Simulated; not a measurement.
Input

```yaml
crystal:
  lattice:
    - [-3.0634703096, 3.0132140602, 1.6510931458]
    - [3.0132140602, -3.0634703096, 1.6510931458]
    - [3.1363269075, 3.1363269075, -1.7431375585]
  atoms:
    - { symbol: Pb, position: [0.9976815058, 0.0023184942, 0.0] }
    - { symbol: Pb, position: [0.7523184942, 0.2476815058, 0.5] }
hamiltonian:
  xc: pbesol
  pseudopotentials:
    kind: paw
    paw:
      Pb: "pseudopotentials/Pb.paw"
basis:
  ecutwfc: 420
  fft_grid_basis: typed
kpoints:
  mp_grid: { grid: [18, 18, 12], shift: [0, 0, 0] }
magnetization:
  spin_polarized: false
scf:
  occupations: { method: fermi_dirac, width: 0.1 }
```

Output

```
Warning: the record states the generating functional pbe (its physics header spells it `PBE`), which answers neither for hamiltonian.xc's functional nor for the pbesol family's — results may be inconsistent (PPs are generated against a specific XC)
Engine: dft, aarch64-unknown-linux-gnu
Pseudopotentials: kind: paw
Pseudopotential: Pb, paw, valence charge 14, recommended cutoff 420 eV (normal) 
Functional definition: PBEsol
  exchange = pbesol_x
  correlation = pbesol_c
Crystal: 2 atoms, lattice volume = 62.402 Å³
Basis set: ecut = 420 eV, 1223 PW (Γ)
Bands: 18, of which v1, the nominal top of the filled ones, is band 14 counted from 1 (13 counted from 0)
Symmetry: 4 space group operations
Space group: C2/c (ITA 15), of the structure as read, at distance tolerance 4.0e-5 Å
k-points: 1037 of 3888
Non-local potential: Pb, projectors of the file, l = 0: 2, l = 1: 2, l = 2: 2, l = 3: 2
PAW form: soft (Blöchl's): semilocal exchange-correlation on the pseudo side does not see the compensation charge
PAW frozen core: Pb, regenerated for the run's functional, and the local potential with it (the file was generated under x = pbe(κ = 0.804, μ = 0.2195149727645171), c = pbe(β = 0.06672455060314922))
PAW one-centre angular grid: Pb, 590 points (default); XC on 64 Gauss nodes
Initial density: superposition of atomic densities (neutral atoms: chi_scale 0, normalization atom), corrected by the library's trained network
Initial wavefunctions: pseudopotential atomic-orbital guess
Functional: x = pbesol(κ = 0.804, μ = 0.12345679012345678), c = pbesol(β = 0.046)
SCF iter   1: F=—  HF=-23509.632387 eV  |F-HF|=—  |Δ(HF+E_count)|=         —  Δρ=1.70e-3  dr2=1.55e-3  ethr=1.77e-3  ⟨swp⟩=6.0  Hψ=91599  notcnv=0
SCF iter   2: F=—  HF=-23509.629721 eV  |F-HF|=—  |Δ(HF+E_count)|=   2.67e-3  Δρ=1.08e-3  dr2=6.79e-4  ethr=5.55e-6  ⟨swp⟩=2.6  Hψ=41830  notcnv=0
SCF iter   3: F=—  HF=-23509.629538 eV  |F-HF|=—  |Δ(HF+E_count)|=   1.83e-4  Δρ=5.57e-4  dr2=1.25e-4  ethr=2.42e-6  ⟨swp⟩=2.0  Hψ=33271  notcnv=0
SCF iter   4: F=—  HF=-23509.629484 eV  |F-HF|=—  |Δ(HF+E_count)|=   5.38e-5  Δρ=1.01e-4  dr2=7.31e-6  ethr=4.46e-7  ⟨swp⟩=2.0  Hψ=32848  notcnv=0
SCF iter   5: F=—  HF=-23509.629484 eV  |F-HF|=—  |Δ(HF+E_count)|=   3.95e-7  Δρ=7.16e-5  dr2=3.30e-6  ethr=2.61e-8  ⟨swp⟩=1.1  Hψ=18900  notcnv=0
SCF iter   6: F=—  HF=-23509.629483 eV  |F-HF|=—  |Δ(HF+E_count)|=   1.06e-6  Δρ=2.93e-5  dr2=4.81e-7  ethr=1.18e-8  ⟨swp⟩=2.6  Hψ=33260  notcnv=0
SCF iter   7: F=-23509.629483 eV  HF=-23509.629483 eV  |F-HF|=1.67e-8  |Δ(HF+E_count)|=   2.17e-7  Δρ=5.59e-6  dr2=1.78e-8  ethr=3.57e-10  ⟨swp⟩=3.0  Hψ=51961  notcnv=0
SCF 1 converged in 7 iterations: F = -23509.629483 eV  dr2 = 1.78e-8
SCF converged after 7 iterations
Free energy (F): -23509.629483 eV
Harris-Foulkes:  -23509.629483 eV  (|F-HF|=1.67e-8)
Internal energy: -23509.588180 eV  (E = F + TS)
E sigma→0 (E₀):  -23509.608831 eV
Entropy (-TS):   -0.041303 eV (-20.652 meV/atom)
Fermi energy:    10.141433 eV
--- Per-component energies (eV) ---
  E_band       = -90.933234
  E_kinetic    = 579.571488
  E_local      = -2124.364354  (includes V_loc(G=0)·N_el)
  E_nonlocal   = 703.541881
  E_hartree    = 844.781362
  E_xc         = -437.542943
  E_vxc        = -265.044807  (∫ρ·V_xc dr)
  E_paw        = -20513.340978  (= ΣΔE_a)
  E_vpaw       = -674.207905  (= ΣTr[D̂ρ^β])
  E_aug_tail   = 0.000092  (compensation charges beyond the density's cutoff)
  E_ewald      = -2562.358962
  E_core_change = 0.124233  (= ΣΔE_core)
  E_smearing   = -0.041303  (= −TS)
  E_closure    = 0.000000  (closes the sum)
  Σ components = -23509.629483   (vs F -23509.629483, Δ=0.00e0)
```

Run time: the run behind this (2 atoms in its input) took 24 s (wall time) on 2 threads of Arm Neoverse V1. The host was shared, so the time is rough. The program was a development build.
